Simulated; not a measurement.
The calculation used DFT PBE, scalar-relativistic, plane waves, PAW. All cells share a 420 eV cutoff and Γ-centred k meshes spaced at most about 0.3 Å⁻¹ (about 0.25 or finer for metals, 2π included). No spin polarisation in the final relaxations.

These are static total energies at zero pressure.

Two forms of IrRu₄ were relaxed alike.

A.

```cif
data_structure
_symmetry_space_group_name_H-M 'I4/m'
_symmetry_Int_Tables_number 87
_cell_length_a 6.0415
_cell_length_b 6.0415
_cell_length_c 3.8210
_cell_angle_alpha 90.000
_cell_angle_beta 90.000
_cell_angle_gamma 90.000
_cell_volume 139.47
loop_
_atom_site_label
_atom_site_type_symbol
_atom_site_symmetry_multiplicity
_atom_site_Wyckoff_symbol
_atom_site_fract_x
_atom_site_fract_y
_atom_site_fract_z
_atom_site_occupancy
Ru1 Ru 8 h 0.19795 0.59845 0.50000 1
Ir1 Ir 2 b 0.00000 0.00000 0.50000 1
```

B.

```cif
data_structure
_symmetry_space_group_name_H-M 'P6_3/mmc'
_symmetry_Int_Tables_number 194
_cell_length_a 2.7270
_cell_length_b 2.7270
_cell_length_c 21.5919
_cell_angle_alpha 90.000
_cell_angle_beta 90.000
_cell_angle_gamma 120.000
_cell_volume 139.05
loop_
_atom_site_label
_atom_site_type_symbol
_atom_site_symmetry_multiplicity
_atom_site_Wyckoff_symbol
_atom_site_fract_x
_atom_site_fract_y
_atom_site_fract_z
_atom_site_occupancy
Ru1 Ru 4 f 0.33333 0.66667 0.64826 1
Ru2 Ru 4 f 0.33333 0.66667 0.04978 1
Ir1 Ir 2 c 0.33333 0.66667 0.25000 1
```

Problem. Which would you expect to be lower, and how large is the difference?

Solution. B is lower, by 66 meV/atom. A has Ru and Ir ordered on fcc sites, space group I4/m (No. 87), 13.9 Å³/atom and no gap on its mesh; B has Ru and Ir ordered on hcp sites, space group P6_3/mmc (No. 194), 13.9 Å³/atom and no gap. Counting all near atoms (those within 1.25 times the shortest distance at each site), A and B both have Ru 12, Ir 12. Both come from invented guesses.

Spin–orbit coupling, which can matter for Ir, is left out. Cells relaxed within their symmetry can be saddle points.

Run times: of two of the runs behind this (PBE cell relaxation; inputs of 5 to 10 atoms), the shorter needed 3.1 min of wall time and the longer 6.4 min, on one thread of Arm Neoverse V2. Launch command: `dft run input.yaml --threads 1 --pin off --max-ram 2560MiB --backend cpu --events-out ev --progress --plain --runs-dir out`. The hosts were shared with other jobs. The program was a development build.
